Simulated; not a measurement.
# GdB₂ in the AlB2-type structure

Level of theory: DFT, PBE, scalar-relativistic, collinear spin; plane waves to 420 eV with PAW datasets, Γ-centred 12×12×10 mesh, 0.05 eV Gaussian smearing; PAW files: the program's generated set soft_2.

```
Gd B
1.0
     3.29452    0.00000    0.00000
    -1.64726    2.85313    0.00000
     0.00000    0.00000    3.95088
Gd B
1 2
Cartesian
  0.0000 0.0000 0.0000
  0.0000 1.9021 1.9754
  1.6473 0.9510 1.9754
```

The compound is reported in the structure type of the start.

Magnetic state: ferromagnetic, site spin moments Gd 6.98 μB.

Cell and atoms are those of this level's equilibrium.

The cell has space group P6/mmm (read at 0.01 Å). In it the stress is 0.00, 0.00, 0.00, 0.00, 0.00, 0.00 GPa and the largest force component 0.000 eV/Å. Each change below starts from this cell, without further relaxation. Stress is in GPa, positive in compression, in the order xx, yy, zz, yz, xz, xy; energies are counted from the cell above and are free energies with the smearing's entropy, which match forces and stress in a metal.

Task: One atom was moved along a Cartesian axis, and these forces appeared. Which atom, and about how far?
```
atom  Fx (eV/Å)      Fy     Fz
 Gd1      0.420  -0.023  0.000
  B2      0.606   0.129  0.000
  B3     -1.026  -0.106  0.000
```

Result: Atom 3 (B) is moved by 0.12 Å along x; the energy changes by 59.9 meV per cell.

Task: One atom was moved along a Cartesian axis, and these forces appeared. Which atom, and about how far?
```tsv
atom	Fx (eV/Å)	Fy	Fz
Gd1	0.000	0.000	-0.150
B2	0.000	0.000	0.075
B3	0.000	0.000	0.075
```

Result: Atom 1 (Gd) is moved by 0.02 Å along z; the energy changes by 1.5 meV per cell.

Task: A single strain component, atoms carried along, gave the stress 0.03, 0.05, 0.13, 0.00, -3.02, 0.00. Which component, and about how large?

Result: An engineering strain of 2 % in xz; the energy changes by 7.0 meV per cell.

Task: What stress follows from an engineering strain of 2 % in xy, atoms carried along?

Result: 0.02, 0.01, 0.04, 0.00, 0.00, -2.59 GPa; the energy changes by 5.9 meV per cell.
| atom | Fx (eV/Å) | Fy | Fz |
| --- | --- | --- | --- |
| Gd1 | 0.000 | 0.000 | 0.000 |
| B2 | 0.132 | 0.009 | 0.000 |
| B3 | -0.132 | -0.009 | 0.000 |
The change of the stress over the strain gives a clamped-atom stiffness of about 129 GPa for this component.
In a harmonic crystal the energy would rise by V(½Cε² − σ₀ε), with σ₀ the stress of the unstrained cell, = 6.0 meV, which matches.

Task: All atoms and the cell are disturbed at random:
```
CELL_PARAMETERS angstrom
3.37422 -0.03331 0.02655
-1.71596 2.92101 -0.03213
0.03184 -0.02611 3.99642
ATOMIC_POSITIONS crystal
Gd 0.00370 0.00165 0.00050
B 0.33779 0.66284 0.50207
B 0.65851 0.33551 0.49743
```
Give the energy change, the stress and the forces.

Result: 77.4 meV per cell; stress -8.82, -6.24, -5.52, 1.68, -2.01, 3.99 GPa.
| atom | Fx (eV/Å) | Fy | Fz |
| --- | --- | --- | --- |
| Gd1 | -0.088 | -0.048 | -0.015 |
| B2 | -0.372 | 0.159 | -0.092 |
| B3 | 0.460 | -0.111 | 0.106 |

Task: All atoms and the cell are disturbed at random:
```xyz
3
Lattice="3.2796 -0.0068 0.0284 -1.6457 2.8308 -0.0065 0.0341 0.0107 4.0026" Properties=species:S:1:pos:R:3 pbc="T T T"
Gd    0.1089    0.0055    0.0734
B    -0.0685    1.9316    1.9243
B     1.6277    0.8977    2.0269
```
Give the energy change, the stress and the forces.

Result: 198.9 meV per cell; stress 3.82, 1.88, 0.45, -0.89, 0.25, -1.09 GPa. Spin moments: Gd 6.91 μB.
```tsv
atom	Fx (eV/Å)	Fy	Fz
Gd1	-1.081	0.003	-0.793
B2	0.790	-0.678	0.997
B3	0.291	0.674	-0.204
```

Without a U the 4f levels of Gd lie too near the Fermi level, so their share of the states there, and what hangs on it, is overstated. No spin–orbit coupling, a notable omission for heavy elements. The run wasn't fully tested for a lower electronic state. Site moments are of spin, integrated over atomic spheres.

The response is that of a three-dimensionally bonded diboride, not of weakly coupled boron layers. Moving one boron sublattice in the plane puts the larger recoil on the other boron, 0.606 eV/Å, as expected for covalent sp² σ bonds within the honeycomb net. The 0.420 eV/Å on Gd shows that the metal–boron coupling is also substantial, probably through electrostatic attraction and mixing of Gd 5d with boron p states.

This coupling also helps explain why the xz shear meets a larger stress than the equal xy shear. The gap should widen once the atoms relax: xy shear drives the two borons in opposite directions, so the 129 GPa is an upper bound for that component, whereas symmetry forbids such a linear internal response for xz.

The Gd moment of 6.98 μB fits a half-filled 4f shell, and it barely changes under the strong random distortion, as expected for a localised shell. With only ferromagnetic alignment computed, the preferred magnetic order remains open.

Timing: 7 timed runs behind this (inputs of 3 atoms) needed 9 to 93 s of wall time each (median 32 s), on 2 threads of Intel Xeon Platinum 8259CL (Skylake/Cascade Lake). Launch command: `dft run input.yaml --threads 2 --pin off --max-ram 3072MiB --backend cpu --events-out ev --progress --plain --runs-dir out`. The hosts were shared with other jobs. The program was a development build.
